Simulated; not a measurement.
Crystal: BIr.

```
B Ir
1.0
     2.73593    0.00000    0.00000
     0.00000    2.73593    0.00000
     0.00000    0.00000    2.73593
B Ir
1 1
Cartesian
  1.3680 1.3680 1.3680
  0.0000 0.0000 0.0000
```

The cell was built by a generator and needn't be a form met in nature.

- Program: an electronic-structure code
- Task: relaxation of cell and atoms
- Functional: PBE0
- Potentials or basis: built-in PAW
- Cutoff: 420 eV (not typed: the program's choice for these potentials)
- k mesh: 5 × 5 × 5
- Occupations: fermi-dirac, width 0.05 eV
- Spin: no spin polarisation

At the start: volume 10.24 Å³/atom.

**Question.** Where does the relaxation end?

**Answer.** It ends after 5 steps and the volume is 10.01 Å³/atom (-2.3 %); space group Pm-3m (No. 221, to 0.05 Å).

The path:
| step | energy change (eV) | largest force (eV/Å) | volume (Å³) |
| --- | --- | --- | --- |
| 1 | 0.0000 | 0.0000 | 20.48 |
| 2 | -0.0071 | 0.0000 | 19.70 |
| 3 | -0.0128 | 0.0000 | 20.03 |
| 4 | -0.0128 | 0.0000 | 20.01 |
| 5 | -0.0124 | 0.0000 | 20.01 |

Final structure:
```
B Ir
1.0
     2.71502    0.00000    0.00000
     0.00000    2.71502    0.00000
     0.00000    0.00000    2.71502
B Ir
1 1
Cartesian
  1.3575 1.3575 1.3575
  0.0000 0.0000 0.0000
```

Caveat: the k mesh is coarse (spacing up to 0.46 Å⁻¹), so the values aren't converged, least of all with exact exchange; the plane-wave basis is chosen anew once the cell has moved, so the energies of steps on either side of that aren't comparable; the PAW data sets come from PBE, with cores solved anew for the run's functional, which leaves a small shift of forces and pressure.

Time and hardware: the PBE0 cell relaxation behind this (2 atoms in its input) took 29 s of wall time on one NVIDIA H100 GPU, with 2 threads of AMD EPYC 7R13 (Zen 3). The host was shared, and the program was a development build.
